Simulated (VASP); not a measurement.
# Sn: phonons at the zone centre

Sn, Fd-3m (no. 227), 2 atoms in the cell. PBEsol, zone-centre phonons; PAW potentials Sn_d (PBE set).

Geometry: relaxed with this functional.

## Input

INCAR:
```
  PREC = Accurate
  ENCUT = 430
  EDIFF = 1E-8
  ISMEAR = 1
  SIGMA = 0.2
  LREAL = F
  LASPH = T
  ALGO = Normal
  NELM = 120
  LWAVE = F
  LCHARG = F
  GGA = PS
  IBRION = 6
  NFREE = 2
  POTIM = 0.015
  NSW = 1
  ISIF = 2
  KPAR = 2
  ADDGRID = F
```

KPOINTS:
```
Automatic mesh
0
Gamma
  14 14 14
  0 0 0
```

POSCAR:
```
Sn
1.0
    0.0000000000      3.2699074334      3.2699074334
    3.2699074334      0.0000000000      3.2699074334
    3.2699074334      3.2699074334      0.0000000000
Sn
2
Direct
    0.7500000000      0.7500000000      0.7500000000
    0.5000000000      0.5000000000      0.5000000000
```

Commands:
```
cat potpaw_PBE.64/Sn_d/POTCAR > POTCAR
mpirun -np 2 vasp_std > vasp.out
```

## Result

- Highest optical mode (cm⁻¹): 182
- Lowest optical mode (cm⁻¹, negative if imaginary): 182

Optical modes at the zone centre:

| cm⁻¹ |
|---|
| 181.9 |
| 181.9 |
| 181.9 |

Limits: the cell was relaxed beforehand at a higher cutoff and on a dense mesh; whether these settings would do for relaxing it wasn't tried.

VASP 6.6.1 took 261 s on 2 cores (AMD EPYC 7R43 (Zen 3)), a shared host.
